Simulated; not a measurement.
The elements of this relaxed trial crystal are hidden behind letters.

```
lattice vectors (Å)
   2.9951    0.0000    0.0000
   0.0000    2.9951    0.0000
   0.0000    0.0000    8.3286
fractional positions
X 0.5000 0.5000 0.0000
Z 0.0000 0.0000 0.7389
Z 0.0000 0.0000 0.2611
Z 0.5000 0.5000 0.5000
Q 0.0000 0.0000 0.0000
Q 0.5000 0.5000 0.2640
Q 0.0000 0.0000 0.5000
Q 0.5000 0.5000 0.7360
```

These are results of DFT PBE, scalar-relativistic, plane waves, PAW, not measurements. Cutoff 420 eV, Γ-centred 10×10×4 mesh (8-atom cell), Gaussian smearing of 0.02 eV, no spin polarisation.

- Space group: P4/mmm (No. 123)
- Conventional cell: a = 2.995 Å, c = 8.329 Å
- Volume per atom: 9.34 Å³
- Density: 4.04 g/cm³
- Formation energy: −1.269 eV/atom
- Gap on the 10×10×4 mesh of the 8-atom cell: 0.74 eV

Energies are uncorrected and count from the elements' standard states at the same level.

Question: X is a d-block element of period 4, Z is a p-block element of period 3 and Q is a p-block element of period 2. Which elements are they?

Answer: X = Sc, Z = Al, Q = N, so the formula is ScAl3N4. Density times volume gives a mean mass of 4.04 × 9.34/1.6605 = 22.7 u per atom, and this set has 22.7 u. Sc is surrounded by 6 N at 2.12–2.20 Å, 4 Sc at 3.00 Å and 8 Al at 3.04 Å; Al on a site of symmetry 4mm is surrounded by 1 N at 1.99 Å, 5 N at 2.12–2.17 Å, 8 Al at 2.91–3.00 Å and 4 Sc at 3.04 Å; N on a site of symmetry 4/mmm has 4 Sc at 2.12 Å and 2 Al at 2.17 Å; 3 more sites not described. Other sets within the hints have nearly the same mass, so mass alone doesn't settle it; this one was computed.

Kohn–Sham gaps at this level usually fall short of measured ones. A structure relaxed within its symmetry needn't be a true minimum. Another cell of ScAl3N4 relaxed alike, in P3m1, lies 98 meV/atom lower, so this cell isn't the stable form at this level.

Wall-clock times with 8 atoms in the input, where recorded: PBE single point, 3.9 s; PBE cell relaxation (3 runs), 33 to 68 s each. They ran on one thread of Arm Neoverse V1. Launch command: `dft run input.yaml --threads 1 --pin off --max-ram 2560MiB --backend cpu --events-out ev --progress --plain --runs-dir out`. This isn't a like-for-like benchmark. The hosts were shared, and the program was a development build.
